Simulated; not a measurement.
# Structure search for Te2O

Theory: DFT PBE, scalar-relativistic, plane waves, PAW. Settings: cutoff 420 eV, Γ-centred meshes spaced at most about 0.3 Å⁻¹, and about 0.25 Å⁻¹ or finer for metals (2π included), Gaussian smearing. No spin polarisation.

The zero of energy is the elements' standard structures at the same level (O₂ as a molecule); no fitted shifts are applied.

All energies are static (0 K, no zero-point motion). Only the structures computed here compete, so a lower one can exist. For metals, differences of a few meV/atom aren't resolved. No dispersion correction is applied, so the spacing and binding between layers, chains or molecules are poorly described (R3m, P4_2/mnm), and this can change margins and order among such cells. These runs have no spin–orbit coupling, which can matter for Te. Kohn–Sham gaps at this level usually fall short of measured ones. The missing spin–orbit coupling can work the other way here. The reference form of Te is held partly by dispersion forces, which this level lacks.

Invented guesses were relaxed alike, and ends that match in structure were merged. ΔE counts from the first row. Coordination counts O atoms around Te (those within 1.25 times the shortest such distance or 1.15 times the sum of covalent radii, 1.27 where that leaves under three; a plus sign parts nearer from farther groups; the shortest distance is added where it exceeds 1.18 times the sum of covalent radii; a slash parts the counts of unlike sites). The ends were matched against large subsets of the Crystallography Open Database and the Materials Project, so a missing match doesn't prove that a structure is unreported.

| # | reached from | type and space group | atoms | Å³/atom | coordination | ΔE (meV/atom) | gap on mesh (eV) | in databases |
| --- | --- | --- | --- | --- | --- | --- | --- | --- |
| 1 | Cu2Sb type (P4/nmm) | P4/nmm (No. 129) | 6 | 26.8 | Te 1+1/4+4 from 3.5 Å | 0 | 0.00 | no match |
| 2 | 3R molybdenite type (R3m) | R3m (No. 160) | 3 | 25.7 | Te 3/3+3 from 3.5 Å | 16 | 0.86 | no match |
| 3 | cuprite type (Pn-3m) | cuprite, Pn-3m (No. 224) | 6 | 23.7 | Te 2 | 175 | 0.00 | no match |
| 4 | CrTe2 type (P-3m1) | anti-cadmium iodide, P-3m1 (No. 164) | 3 | 21.2 | Te 3 from 2.7 Å | 190 | 0.00 | no match |
| 5 | random cell | P6/mmm (No. 191) | 3 | 23.6 | Te 1 | 199 | 0.00 | no match |
| 6 | TiO2 type (P4_2/mnm) | P4_2/mnm (No. 136) | 6 | 25.3 | Te 1 | 288 | 0.00 | no match |
| 7 | Hg2Rh type (P4/mmm) | P4/mmm (No. 123) | 3 | 20.9 | Te 4 from 2.7 Å | 425 | 0.00 | no match |
| 8 | random cell | P4/mmm (No. 123) | 3 | 20.4 | Te 4 from 2.8 Å | 503 | 0.00 | no match |
| 9 | random cell | F-43m (No. 216) | 3 | 24.8 | Te 4 from 2.9 Å/6 from 3.3 Å | 681 | 0.00 | no match |
| 10 | SmCd2 type (P6/mmm) | P6/mmm (No. 191) | 3 | 21.9 | Te 6 from 3.2 Å | 832 | 0.00 | no match |

The lowest: Space group P4/nmm (No. 129), tetragonal, a = 6.029 Å, c = 4.423 Å. Te on a site of symmetry -4m2 is surrounded by 4 Te at 3.10 Å and 4 O at 3.54 Å; around Te on a site of symmetry 4mm lie 1 O at 1.86 Å, 1 O at 2.56 Å and 4 Te at 3.10 Å; O is surrounded by 1 Te at 1.86 Å, 1 Te at 2.56 Å and 4 Te at 3.54 Å. Its energy over the elements is −0.19 eV/atom. Whether it is stable depends on the other phases of the system, which aren't compared here. An observed structure of this formula, if there is one, may be missing.

```yaml
crystal:
  lattice:
    - [6.02935, 0.00000, 0.00000]
    - [0.00000, 6.02935, 0.00000]
    - [0.00000, 0.00000, 4.42279]
  atoms:
    - { symbol: Te, position: [0.00000, 0.00000, 0.00000] }
    - { symbol: Te, position: [0.50000, 0.50000, 0.00000] }
    - { symbol: Te, position: [0.00000, 0.50000, 0.15901] }
    - { symbol: Te, position: [0.50000, 0.00000, 0.84099] }
    - { symbol: O, position: [0.00000, 0.50000, 0.57929] }
    - { symbol: O, position: [0.50000, 0.00000, 0.42071] }
```

The second: Space group R3m (No. 160), trigonal, a = 3.766 Å, c = 18.806 Å. Te on its first site is surrounded by 3 O at 2.32 Å and 3 Te at 2.94 Å; Te on its second site has 3 Te at 2.94 Å; O is surrounded by 3 Te at 2.32 Å. Counting O atoms around Te, the first has Te 1+1/4+4 from 3.5 Å and the second has Te 3/3+3 from 3.5 Å. The second holds Te–Te nets (shortest 2.94 Å); in the first the shortest Te–Te distance is 3.10 Å, near bonding range too. Cells relaxed within their symmetry can be saddle points. Some structure types and database cells were kept out of the candidates from the start, so a known form may be missing.
